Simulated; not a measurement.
**Stability test of a AlN2 cell**

Theory: DFT PBE, scalar-relativistic, plane waves, PAW. Plane waves to 420 eV, a k mesh through Γ of 10×8×14 on the computed 6-atom cell and Gaussian smearing (0.10 eV); no spin polarisation.

The cell below (6 atoms, Pnnm (No. 58)) is relaxed within its symmetry. It is a trial structure, and others of AlN2 can lie lower.

```
CELL_PARAMETERS angstrom
3.91287 0.00000 0.00000
0.00000 4.72686 0.00000
0.00000 0.00000 2.79533
ATOMIC_POSITIONS crystal
Al 0.50000 0.50000 0.50000
Al 0.00000 0.00000 0.00000
N 0.36636 0.90831 0.50000
N 0.86636 0.59169 0.00000
N 0.63364 0.09169 0.50000
N 0.13364 0.40831 0.00000
```

For the test it was strained at random by about 1.5 %, the atoms were moved at random (σ = 0.10 Å), and all was relaxed without symmetry on a coarse k mesh with 0.1 eV smearing.

For metals, differences of a few meV/atom aren't resolved.

(1) Does it come back?

Results:

(1) It returns to Pnnm (No. 58), within 1 meV/atom of the start's energy. No instability shows in this cell, though one random start can't exclude a very soft mode.

Cost: 3 runs of about 3.5 core-minutes in all, on Arm Neoverse V2 (shared hosts).